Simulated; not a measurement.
## F started on an O site in monoclinic HfO2, 96 atoms, charge +1 (first site at 0.464, 0.419, 0.580 in fractions of the cell)

All numbers come from an electronic-structure code (PAW, plane waves, no spin–orbit coupling) at the single k point (¼, ¼, ¼) without its symmetry partners. The atoms were relaxed with PBEsol in a fixed cell; other functionals are single points on those atoms unless said otherwise. The valence top and gap of the host come from its small cell on a dense mesh, with the band extrema sought between the mesh points, lined up by the mean potential, PBEsol gap 3.97 eV, HSE06 gap 5.67 eV. The charge correction uses an assumed dielectric constant of 18.

Relaxed structure:

```yaml
crystal:
  lattice:
    - [10.19203, 0.00000, -0.02812]
    - [0.00000, 10.35305, 0.00000]
    - [-1.73065, 0.00000, 10.39827]
  atoms:
    - { symbol: Hf, position: [0.13749, 0.02091, 0.10421] }
    - { symbol: Hf, position: [0.13628, 0.01928, 0.60328] }
    - { symbol: Hf, position: [0.13645, 0.52169, 0.10247] }
    - { symbol: Hf, position: [0.13809, 0.52140, 0.60452] }
    - { symbol: Hf, position: [0.63807, 0.02206, 0.10407] }
    - { symbol: Hf, position: [0.63759, 0.02129, 0.60354] }
    - { symbol: Hf, position: [0.63786, 0.52077, 0.10441] }
    - { symbol: Hf, position: [0.65019, 0.52717, 0.60564] }
    - { symbol: Hf, position: [0.36042, 0.27073, 0.14639] }
    - { symbol: Hf, position: [0.35453, 0.26163, 0.65100] }
    - { symbol: Hf, position: [0.36090, 0.77178, 0.14502] }
    - { symbol: Hf, position: [0.36162, 0.77036, 0.64609] }
    - { symbol: Hf, position: [0.86095, 0.27062, 0.14577] }
    - { symbol: Hf, position: [0.86132, 0.27064, 0.64568] }
    - { symbol: Hf, position: [0.86016, 0.77134, 0.14578] }
    - { symbol: Hf, position: [0.86273, 0.77411, 0.64666] }
    - { symbol: Hf, position: [0.35694, 0.48284, 0.38932] }
    - { symbol: Hf, position: [0.36065, 0.47862, 0.89670] }
    - { symbol: Hf, position: [0.36104, 0.97726, 0.39585] }
    - { symbol: Hf, position: [0.36153, 0.97755, 0.89682] }
    - { symbol: Hf, position: [0.86230, 0.47731, 0.39461] }
    - { symbol: Hf, position: [0.86075, 0.47850, 0.89669] }
    - { symbol: Hf, position: [0.85937, 0.97891, 0.39472] }
    - { symbol: Hf, position: [0.85994, 0.97870, 0.89618] }
    - { symbol: Hf, position: [0.13875, 0.22757, 0.35434] }
    - { symbol: Hf, position: [0.13578, 0.22881, 0.85579] }
    - { symbol: Hf, position: [0.13649, 0.72918, 0.35366] }
    - { symbol: Hf, position: [0.13834, 0.72869, 0.85390] }
    - { symbol: Hf, position: [0.63711, 0.22893, 0.35437] }
    - { symbol: Hf, position: [0.63787, 0.22941, 0.85366] }
    - { symbol: Hf, position: [0.63708, 0.72812, 0.35387] }
    - { symbol: Hf, position: [0.63783, 0.72831, 0.85485] }
    - { symbol: O, position: [0.03585, 0.16890, 0.17092] }
    - { symbol: O, position: [0.03584, 0.16851, 0.67060] }
    - { symbol: O, position: [0.03466, 0.66896, 0.17013] }
    - { symbol: O, position: [0.03609, 0.66942, 0.66956] }
    - { symbol: O, position: [0.53429, 0.16852, 0.17161] }
    - { symbol: O, position: [0.53365, 0.17139, 0.66789] }
    - { symbol: O, position: [0.53388, 0.66660, 0.17220] }
    - { symbol: O, position: [0.53504, 0.66359, 0.67171] }
    - { symbol: O, position: [0.46377, 0.41733, 0.07968] }
    - { symbol: O, position: [0.46448, 0.91793, 0.07878] }
    - { symbol: O, position: [0.46410, 0.91760, 0.57969] }
    - { symbol: O, position: [0.96316, 0.41862, 0.07935] }
    - { symbol: O, position: [0.96429, 0.41830, 0.57934] }
    - { symbol: O, position: [0.96304, 0.91875, 0.07985] }
    - { symbol: O, position: [0.96278, 0.91994, 0.57873] }
    - { symbol: O, position: [0.46316, 0.33267, 0.33288] }
    - { symbol: O, position: [0.46400, 0.33406, 0.82558] }
    - { symbol: O, position: [0.46344, 0.83037, 0.32920] }
    - { symbol: O, position: [0.46446, 0.83125, 0.82894] }
    - { symbol: O, position: [0.96557, 0.33106, 0.32978] }
    - { symbol: O, position: [0.96235, 0.33047, 0.83002] }
    - { symbol: O, position: [0.96295, 0.83063, 0.33011] }
    - { symbol: O, position: [0.96481, 0.83262, 0.82924] }
    - { symbol: O, position: [0.03487, 0.08058, 0.41954] }
    - { symbol: O, position: [0.03430, 0.08113, 0.92090] }
    - { symbol: O, position: [0.03739, 0.57919, 0.41992] }
    - { symbol: O, position: [0.03474, 0.58116, 0.91951] }
    - { symbol: O, position: [0.53468, 0.08065, 0.42021] }
    - { symbol: O, position: [0.53409, 0.08317, 0.92017] }
    - { symbol: O, position: [0.53525, 0.57982, 0.42505] }
    - { symbol: O, position: [0.53450, 0.58197, 0.92200] }
    - { symbol: O, position: [0.22242, 0.37998, 0.23972] }
    - { symbol: O, position: [0.22180, 0.37833, 0.74042] }
    - { symbol: O, position: [0.22305, 0.87842, 0.23985] }
    - { symbol: O, position: [0.22389, 0.87920, 0.74003] }
    - { symbol: O, position: [0.72387, 0.37822, 0.24028] }
    - { symbol: O, position: [0.72279, 0.38126, 0.73918] }
    - { symbol: O, position: [0.72206, 0.87878, 0.23998] }
    - { symbol: O, position: [0.72296, 0.87918, 0.74007] }
    - { symbol: O, position: [0.27548, 0.12901, 0.01002] }
    - { symbol: O, position: [0.27459, 0.12600, 0.51055] }
    - { symbol: O, position: [0.27547, 0.62928, 0.00958] }
    - { symbol: O, position: [0.27843, 0.62650, 0.50974] }
    - { symbol: O, position: [0.77559, 0.12908, 0.00969] }
    - { symbol: O, position: [0.77539, 0.12959, 0.50946] }
    - { symbol: O, position: [0.77553, 0.62888, 0.00980] }
    - { symbol: O, position: [0.77860, 0.63025, 0.51046] }
    - { symbol: O, position: [0.27598, 0.12067, 0.26081] }
    - { symbol: O, position: [0.27603, 0.12136, 0.76002] }
    - { symbol: O, position: [0.27522, 0.62090, 0.25846] }
    - { symbol: O, position: [0.27616, 0.62024, 0.75975] }
    - { symbol: O, position: [0.77543, 0.12104, 0.25961] }
    - { symbol: O, position: [0.77424, 0.12166, 0.75948] }
    - { symbol: O, position: [0.77550, 0.62038, 0.26052] }
    - { symbol: O, position: [0.77844, 0.62262, 0.75984] }
    - { symbol: O, position: [0.23379, 0.36983, 0.49282] }
    - { symbol: O, position: [0.22260, 0.37076, 0.99036] }
    - { symbol: O, position: [0.22290, 0.86881, 0.49043] }
    - { symbol: O, position: [0.22316, 0.87096, 0.98995] }
    - { symbol: O, position: [0.72281, 0.37235, 0.49055] }
    - { symbol: O, position: [0.72249, 0.37057, 0.98977] }
    - { symbol: O, position: [0.72249, 0.87090, 0.49009] }
    - { symbol: O, position: [0.72236, 0.87091, 0.99014] }
    - { symbol: F, position: [0.46867, 0.41791, 0.58352] }
```

Chemical potentials μ are those of reference phases of the elements at zero temperature by the same functional (the usual solids, diamond for C, grey Sn, and the molecules H2, N2, O2, F2, Cl2, Br2 and S8).

```tsv
functional	E(defect) − E(host) − Σ nμ + q·E_VBM (eV)	monopole (eV)	alignment (eV)	formation energy at E_F = VBM (eV)	moment (μB)	wall time, shared host
PBEsol	-2.62	0.11	-0.01	-2.52	0 (no spin)	34 s on NVIDIA H100 (relaxation)
HSE06	-3.82	0.11	-0.01	-3.72	0 (no spin)	2.3 min on NVIDIA H100
```

HSE06 one-electron levels near the gap (the ten most localised at most), from the host's valence top, not corrected for the charge's images:

| level (eV) | spin | filling | atoms sharing it | element of the atom with most weight |
| --- | --- | --- | --- | --- |
| -0.16 | both | 2.00 | 18.6 | O |
| -0.09 | both | 2.00 | 21.0 | O |
| 5.89 | both | 0.00 | 54.1 | spread |
| 5.97 | both | 0.00 | 60.0 | spread |

All elements are taken at their own reference at once; growth conditions shift these energies, within the limits that competing phases set.

One k point and a cell of this size can leave errors of several tenths of an eV in such numbers.
